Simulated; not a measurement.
CuO across functionals

```
Cu O
1.0
     2.63683    0.00000    0.00000
     0.00000    2.63683    0.00000
     0.00000    0.00000    2.63683
Cu O
1 1
Cartesian
  0.0000 0.0000 0.0000
  1.3184 1.3184 1.3184
```

Atoms are numbered in the order listed.

The cell was built from the CsCl type and relaxed in the same program, and has space group Pm-3m; it needn't be a known or the stable phase.

One fixed cell is solved with several functionals by frozen-core PAW, scalar-relativistically. A positive pressure means that the functional wants a larger cell.

The PAW files were made with PBE; their cores are remade for each functional.

The runs use a Γ-centred 12×12×12 k mesh, Fermi–Dirac smearing of 0.08 eV, cutoff 420 eV, no spin polarisation.

Cutoffs: PBE 420 eV, LDA 420 eV, PBEsol 420 eV, r²SCAN 500 eV.

Order the settings by the pressure that they give at this fixed cell, lowest first.
A. PBE
B. LDA
C. PBEsol
D. r²SCAN

B (-16.64 GPa), C (-9.43 GPa), D (-7.70 GPa), A (0.00 GPa).

| setting | P (GPa) | lowest level at Γ above −25 eV, from the valence-band top or, without a gap, the Fermi level (eV) |
| --- | --- | --- |
| PBE | 0.00 | -19.25 |
| LDA | -16.64 | -18.99 |
| PBEsol | -9.43 | -19.21 |
| r²SCAN | -7.70 | -20.26 |

Run times: 4 timed runs behind this (inputs of 2 atoms) took 3 to 12 s of wall time each, on one thread of Arm Neoverse V2. Launch command: `dft run input.yaml --threads 1 --pin off --max-ram 2048MiB --backend cpu --events-out ev --progress --plain --runs-dir out`. The hosts were shared, so the times are rough. The program was a development build.
